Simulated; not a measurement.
A plane-wave DFT run (scalar-relativistic PAW potentials unless the input names others): input and command.

```yaml
crystal:
  lattice:
    - [3.4398707195, 0.0, 0.0]
    - [-1.7199353598, 2.9790154288, 0.0]
    - [0.0, 0.0, 32.0]
  atoms:
    - { symbol: Pt, position: [0.0, 0.0, 0.5] }
    - { symbol: Se, position: [0.3333333333, 0.6666666667, 0.5495666726] }
    - { symbol: Se, position: [0.3333333333, 0.6666666667, 0.4504333274] }
  periodic: [true, true, false]
basis:
  ecutwfc: 420
kpoints:
  mp_grid: { grid: [12, 12, 1] }
hamiltonian:
  xc: pbe
  dispersion: d3bj
scf:
  occupations: { method: gaussian, width: 0.1 }
  mixing: { algorithm: anderson, beta: 0.005, ndim: 1 }
  max_iter: 80
output:
  forces: true
  eigenvalues: true
  stress: true
```

```bash
dft run input.yaml --threads 2 --pin off --max-ram 5120MiB --backend cpu --events-out ev --progress --plain --runs-dir out
```

Abridged log:
```
Pseudopotentials: kind: paw
Pseudopotential: Pt, paw, valence charge 18, recommended cutoff 420 eV (normal)
Pseudopotential: Se, paw, valence charge 16, recommended cutoff 420 eV (normal)
Functional definition: PBE
Crystal: 3 atoms, lattice volume = 327.918 Å³
Basis set: ecut = 420 eV, 6347 PW (Γ), exchange–correlation on 48×48×432 points (8 copies of the dense FFT grid, shifted against one another)
Bands: 30, of which v1, the nominal top of the filled ones, is band 25 counted from 1 (24 counted from 0)
Symmetry: 12 space group operations
Space group: P-6m2 (ITA 187), of the structure as read, at distance tolerance 6.9e-5 Å
k-points: 19 of 144 (time reversal used)
Initial density: superposition of atomic densities (neutral atoms: chi_scale 0, normalization atom), corrected by the library's trained network
Initial wavefunctions: pseudopotential atomic-orbital guess
Functional: x = pbe(κ = 0.804, μ = 0.21951497), c = pbe(β = 0.06672455)
SCF iter   1: F=—  HF=-23461.852450 eV  |F-HF|=—  |Δ(HF+E_count)|=         —  Δρ=2.55e-3  dr2=2.05e-2  ethr=1.77e-3  ⟨swp⟩=12.4  Hψ=3533  notcnv=0
SCF iter   2: F=—  HF=-23461.846377 eV  |F-HF|=—  |Δ(HF+E_count)|=   6.07e-3  Δρ=2.55e-3  dr2=2.09e-2  ethr=4.11e-5  ⟨swp⟩=3.3  Hψ=1349  notcnv=0  defer=3
SCF iter   3: F=—  HF=-23461.846409 eV  |F-HF|=—  |Δ(HF+E_count)|=   3.19e-5  Δρ=2.53e-3  dr2=2.07e-2  ethr=4.11e-5  ⟨swp⟩=1.4  Hψ=573  notcnv=0  defer=3
SCF iter   4: F=—  HF=-23461.846419 eV  |F-HF|=—  |Δ(HF+E_count)|=   1.01e-5  Δρ=2.52e-3  dr2=2.06e-2  ethr=4.11e-5  ⟨swp⟩=1.4  Hψ=597  notcnv=0  defer=3
SCF iter   5: F=—  HF=-23461.846406 eV  |F-HF|=—  |Δ(HF+E_count)|=   1.35e-5  Δρ=2.51e-3  dr2=2.04e-2  ethr=4.11e-5  ⟨swp⟩=1.8  Hψ=649  notcnv=0  defer=3
SCF iter   6: F=—  HF=-23461.846390 eV  |F-HF|=—  |Δ(HF+E_count)|=   1.52e-5  Δρ=2.50e-3  dr2=2.03e-2  ethr=4.09e-5  ⟨swp⟩=1.8  Hψ=610  notcnv=0  defer=3
SCF iter   7: F=—  HF=-23461.846359 eV  |F-HF|=—  |Δ(HF+E_count)|=   3.12e-5  Δρ=2.49e-3  dr2=2.01e-2  ethr=4.06e-5  ⟨swp⟩=1.8  Hψ=664  notcnv=0  defer=3
SCF iter   8: F=—  HF=-23461.846348 eV  |F-HF|=—  |Δ(HF+E_count)|=   1.08e-5  Δρ=2.47e-3  dr2=2.00e-2  ethr=4.03e-5  ⟨swp⟩=1.6  Hψ=624  notcnv=0  defer=3
   ...
SCF iter  30: F=—  HF=-23461.846240 eV  |F-HF|=—  |Δ(HF+E_count)|=   6.50e-6  Δρ=2.23e-3  dr2=1.70e-2  ethr=3.42e-5  ⟨swp⟩=1.5  Hψ=595  notcnv=0  defer=3
SCF iter  31: F=—  HF=-23461.846246 eV  |F-HF|=—  |Δ(HF+E_count)|=   6.11e-6  Δρ=2.22e-3  dr2=1.69e-2  ethr=3.39e-5  ⟨swp⟩=1.5  Hψ=601  notcnv=0  defer=3
SCF iter  32: F=—  HF=-23461.846194 eV  |F-HF|=—  |Δ(HF+E_count)|=   5.22e-5  Δρ=2.21e-3  dr2=1.67e-2  ethr=2.00e-6  ⟨swp⟩=8.3  Hψ=2626  notcnv=0
Mixer restart at iter 32: flushing history
iteration 32: the SCF's residuals had fallen too slowly under its mixing. It goes on by minimising its free energy, and can end on another state than longer mixing would; under `scf.algorithm: density_mixing` no SCF does so, but by `scf.convergence.dm_fallback`
SCF iter  33: F=—  HF=-23461.847797 eV  |F-HF|=—  |Δ(HF+E_count)|=   1.60e-3  Δρ=9.79e-4  dr2=6.28e-3  ethr=2.00e-6  ⟨swp⟩=9.3  Hψ=5603  notcnv=0
SCF iter  34: F=—  HF=-23461.845733 eV  |F-HF|=—  |Δ(HF+E_count)|=   2.06e-3  Δρ=2.78e-4  dr2=4.19e-4  ethr=2.00e-6  ⟨swp⟩=8.1  Hψ=3695  notcnv=0
SCF iter  35: F=—  HF=-23461.845611 eV  |F-HF|=—  |Δ(HF+E_count)|=   1.22e-4  Δρ=2.93e-5  dr2=2.25e-6  ethr=8.38e-7  ⟨swp⟩=5.3  Hψ=2351  notcnv=0
SCF iter  36: F=-23461.845610 eV  HF=-23461.845610 eV  |F-HF|=2.04e-8  |Δ(HF+E_count)|=   9.85e-7  Δρ=1.78e-6  dr2=2.49e-8  ethr=2.00e-10  ⟨swp⟩=6.8  Hψ=3144  notcnv=0
SCF iter  37: F=-23461.845610 eV  HF=-23461.845610 eV  |F-HF|=2.05e-8  |Δ(HF+E_count)|=  4.37e-11  Δρ=1.78e-6  dr2=2.50e-8  ethr=4.98e-11  ⟨swp⟩=5.6  Hψ=3294  notcnv=0
SCF 1 converged in 37 iterations: F = -23461.845610 eV  dr2 = 2.50e-8
SCF converged after 37 iterations
Free energy (F): -23461.845610 eV
Harris-Foulkes:  -23461.845610 eV  (|F-HF|=2.05e-8)
Internal energy: -23461.825130 eV  (E = F + TS)
E sigma→0 (E₀):  -23461.835370 eV
Entropy (-TS):   -0.020480 eV (-6.827 meV/atom)
Fermi energy:    -4.724771 eV
  E_disp       = -0.990115  (pairwise vdW)
--- Forces (eV/Å), atoms counted from 1 ---
  atom   1  Pt     0.00000000     0.00000000     0.00000000
  atom   2  Se     0.00000000     0.00000000     0.00281820
  atom   3  Se     0.00000000     0.00000000    -0.00281820
--- 2D stress c σ (N/m, compression-positive) ---
        2.489755       0.000000       0.000000
        0.000000       2.489755       0.000000
        0.000000       0.000000       0.000000
  P = ½ c Tr σ = 2.4898 N/m
  ° read free of the cell's end (the report's vacuum.weakly_bound_levels)
```

One setting here is unusual or wrong in general: mixing far too weak (scf.mixing: not typed → {"algorithm": "anderson", "beta": 0.005, "ndim": 1}). For this cell it did little harm to the result: the run converged in 37 SCF iterations with an energy at zero smearing within 0.01 meV/atom of the reference's, largest force 0.003 eV/Å, no gap on the mesh. A reference run on usual settings, whose relaxation ended at this geometry, converged, and the end of its own relaxation has largest force 0.003 eV/Å, no gap on the mesh.

Time: 33 s on 2 threads of Arm Neoverse V2 (shared host), peak memory 0.72 GiB.